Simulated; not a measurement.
Structure: an ordered 6-atom cell of Al2InAs3 on the zincblende lattice (P3m1), at its r2SCAN minimum. The symmetry is P3m1 (No. 156, trigonal); conventional cell a = 4.113 Å, c = 10.091 Å, 24.64 Å³ an atom. Al is surrounded by 4 As at 2.44–2.50 Å; Al is surrounded by 4 As at 2.46–2.50 Å; In is surrounded by 4 As at 2.58–2.64 Å; As is surrounded by 4 Al at 2.46–2.50 Å; As is surrounded by 3 Al at 2.50 Å and 1 In at 2.64 Å; As is surrounded by 1 Al at 2.44 Å and 3 In at 2.58 Å.

```xyz
6
Lattice="4.1134 0.0000 0.0000 -2.0567 3.5623 0.0000 0.0000 0.0000 10.0909" Properties=species:S:1:pos:R:3 pbc="T T T"
Al    0.0000    0.0000   -0.0658
Al    2.0567    1.1874    6.7872
In    0.0000    2.3749    3.3823
As    2.0567    1.1874    9.2505
As    0.0000    2.3749    6.0207
As    0.0000    0.0000    2.3750
```

4 runs of a PAW code on this cell differ in the functional (and in the settings that go with it). Levels are in eV from each run's valence top; v1 is the last filled band, c1 the first empty one.

Run A, mean stress 0.0 GPa (compression positive):
```
point     v5     v3     v1    c1    c2    c3
    Γ  -1.02  -0.35   0.00  2.25  2.82  3.25
    M  -2.78  -2.52  -1.43  2.42  3.19  3.71
    K  -4.15  -2.16  -1.90  3.31  3.67  3.69
    A  -1.43  -0.89  -0.10  2.75  3.23  3.52
    L  -3.30  -2.28  -1.13  2.71  2.81  3.43
    H  -3.83  -2.57  -2.43  4.70  4.88  5.12
```

Run B, mean stress +0.1 GPa (compression positive):
```
point     v5     v3     v1    c1    c2    c3
    Γ  -1.00  -0.35   0.00  1.64  2.18  2.61
    M  -2.73  -2.47  -1.40  1.78  2.53  3.06
    K  -4.06  -2.12  -1.86  2.66  3.01  3.04
    A  -1.40  -0.87  -0.10  2.11  2.59  2.89
    L  -3.23  -2.24  -1.11  2.08  2.16  2.78
    H  -3.75  -2.52  -2.38  4.02  4.21  4.45
```

Run C, mean stress +2.0 GPa (compression positive):
```
point     v5     v3     v1    c1    c2    c3
    Γ  -0.92  -0.33   0.00  0.84  1.46  1.86
    M  -2.51  -2.31  -1.28  1.19  1.89  2.34
    K  -3.72  -1.94  -1.72  1.97  2.35  2.38
    A  -1.29  -0.81  -0.09  1.39  1.82  2.11
    L  -2.97  -2.04  -1.01  1.36  1.53  2.15
    H  -3.45  -2.32  -2.22  3.22  3.47  3.76
```

Run D, mean stress 0.0 GPa (compression positive):
```
point     v5     v3     v1    c1    c2    c3
    Γ  -0.95  -0.34   0.00  1.38  1.91  2.29
    M  -2.59  -2.35  -1.32  1.50  2.22  2.74
    K  -3.83  -2.01  -1.78  2.31  2.72  2.73
    A  -1.34  -0.84  -0.09  1.84  2.30  2.54
    L  -3.06  -2.12  -1.05  1.79  1.87  2.48
    H  -3.55  -2.39  -2.28  3.57  3.87  4.09
```

Q: Match the runs to PBE, r2SCAN, HSE06, PBE0.

A: A is PBE0, B is HSE06, C is PBE, D is r2SCAN. In order of the gap: PBE 0.84, r2SCAN 1.38, HSE06 1.64, PBE0 2.25 eV.

The cell comes from a prototype generator: it can be a known phase or a hypothetical one. Spin polarisation is off.

No spin-orbit coupling is included; it can move band edges with weight on the heavy atoms by tenths of an eV.

The program warns that its thresholds are loose for a hybrid's stress.

The meshes of the hybrids are coarse, so their gaps aren't converged to the digits shown.

Wall-clock times with 6 atoms in the input: PBE band structure, 4.8 s; PBE relaxation, 5.7 s; r2SCAN single point, 6.4 s; r2SCAN relaxation, 9.3 s; HSE06 single point, 61 s; PBE0 single point, 64 s. They ran on 4 threads of AMD EPYC 9B45 (Zen 5). Launch command: `dft run input.yaml --threads 4 --pin off --max-ram 6451MiB --backend cpu --events-out ev --progress --plain --runs-dir out`. This isn't a like-for-like benchmark. The hosts were shared, and the program was a development build.
